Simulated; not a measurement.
The calculation used DFT PBE, scalar-relativistic, plane waves, PAW. All cells share a 420 eV cutoff and Γ-centred k meshes spaced at most about 0.3 Å⁻¹ (about 0.25 or finer for metals, 2π included). Cells run with spin keep no moment; the others have no spin polarisation.

These are static total energies at zero pressure.

Question: Order these relaxed structures of Ta2Ge5Mo by energy, lowest first, with the energy over the lowest of them.
A.

```
CELL_PARAMETERS angstrom
3.60614 0.00000 0.00000
0.00000 3.60614 0.00000
0.00000 0.00000 10.88500
ATOMIC_POSITIONS crystal
Ta 0.50000 0.50000 0.62534
Ta 0.50000 0.50000 0.37466
Ge 0.00000 0.50000 0.81836
Ge 0.50000 0.00000 0.81836
Ge 0.00000 0.50000 0.18164
Ge 0.50000 0.00000 0.18164
Ge 0.00000 0.00000 0.50000
Mo 0.50000 0.50000 0.00000
```

B.

```
CELL_PARAMETERS angstrom
3.91008 0.00000 0.00000
0.00000 3.91008 0.00000
0.00000 0.00000 9.00377
ATOMIC_POSITIONS crystal
Ta 0.00000 0.00000 0.00000
Ta 0.50000 0.50000 0.50000
Ge 0.00000 0.50000 0.26344
Ge 0.50000 0.00000 0.73656
Ge 0.50000 0.00000 0.26344
Ge 0.00000 0.50000 0.73656
Ge 0.50000 0.50000 0.00000
Mo 0.00000 0.00000 0.50000
```

C.

```
CELL_PARAMETERS angstrom
0.00000 4.41717 6.82813
2.44315 0.00000 6.82813
2.44315 4.41717 0.00000
ATOMIC_POSITIONS crystal
Ta 0.81422 0.81422 0.18578
Ta 0.18578 0.18578 0.81422
Ge 0.16872 0.52808 0.47192
Ge 0.47192 0.83128 0.16872
Ge 0.83128 0.47192 0.52808
Ge 0.52808 0.16872 0.83128
Ge 0.00000 0.00000 0.00000
Mo 0.50000 0.50000 0.50000
```

Answer: C (0 meV/atom), A (77 meV/atom), B (155 meV/atom). Forms: C Fmmm; A P4/mmm; B P4/mmm. Counting Ge atoms around Mo and Ta (those within 1.25 times the shortest such distance or 1.15 times the sum of covalent radii, 1.27 where that leaves under three; a plus sign parts nearer from farther groups; a slash parts the counts of unlike sites): C has Ta 9, Mo 6; A has Ta 8, Mo 8; B has Ta 8/4+8, Mo 8. A holds Ge–Ge nets (shortest 2.55 Å) (bonds between like non-metal atoms; other contacts aren't counted). All come from invented guesses. The lowest form computed is the arrangement of C with parallel moments up to 0.8 μB (Fmmm), 10 meV/atom below it. Even the lowest of the cells shown lies +0.17 eV/atom against the elements.

Spin–orbit coupling, which can matter for Ta, is left out. Cells relaxed within their symmetry can be saddle points. Some structure types and database cells were kept out of the candidates from the start, so a known form may be missing.
